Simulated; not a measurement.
# Electrostatic potentials at the O nuclei in VO₂ at a changed volume

Cell: a structure deposited in the COD, relaxed with PBE at fixed cell and then changed (volume scaled by 1.06, ions relaxed).

```cif
data_VO2
_symmetry_space_group_name_H-M 'P2_1/c'
_symmetry_Int_Tables_number 14
_cell_length_a 5.4538
_cell_length_b 4.6056
_cell_length_c 5.4804
_cell_angle_alpha 90.000
_cell_angle_beta 115.240
_cell_angle_gamma 90.000
loop_
_atom_site_label
_atom_site_type_symbol
_atom_site_symmetry_multiplicity
_atom_site_Wyckoff_symbol
_atom_site_fract_x
_atom_site_fract_y
_atom_site_fract_z
V V 4 e 0.2503 0.0079 0.2190
O5 O 4 e 0.1025 0.8013 0.9013
O9 O 4 e 0.4037 0.3042 0.1003
```

One atom of each set is listed.

Computed with an electronic-structure code: DFT, PBE, plane waves and PAW, scalar-relativistic, collinear spin, 420 eV cutoff, Γ-centred 8×8×8 k-points, Fermi–Dirac smearing 0.05 eV. Start moments as typed (μB): 1 on each V, none on the rest.

The potential at a nucleus is that of all electrons and the other nuclei. A higher potential binds the core electrons more strongly, so differences between sites of one element are the initial-state part of core-level shifts.

(1) Rank the O sites by the potential at the nucleus, lowest first, and give each against the lowest.
A. O9: 3 V at 1.86–2.08 Å
B. O5: 3 V at 1.84–2.09 Å

Results:

(1) A (0.00 V), B (0.20 V).

Semilocal functionals can leave a metal where correlation in the d or f shell opens a gap in the real compound, and that would change the values at and beside V. At this changed cell the PBE pressure is -7 GPa. All moments are parallel here, as the start or the cell imposes; many such compounds order antiparallel, where fields and spin densities carried over to other atoms largely cancel. The magnetic order is the one that the run reached from its start moments, not necessarily the measured one.

Run time: the run behind this (12 atoms in its input) took 4.5 min on 4 threads of AMD EPYC 7B13 (Zen 3), with a peak memory of 2.5 GiB. Command: `dft run input.yaml --threads 4 --pin off --max-ram 8192MiB --backend cpu --events-out ev --progress --plain --runs-dir out`. The host was shared, and the program was a development build.
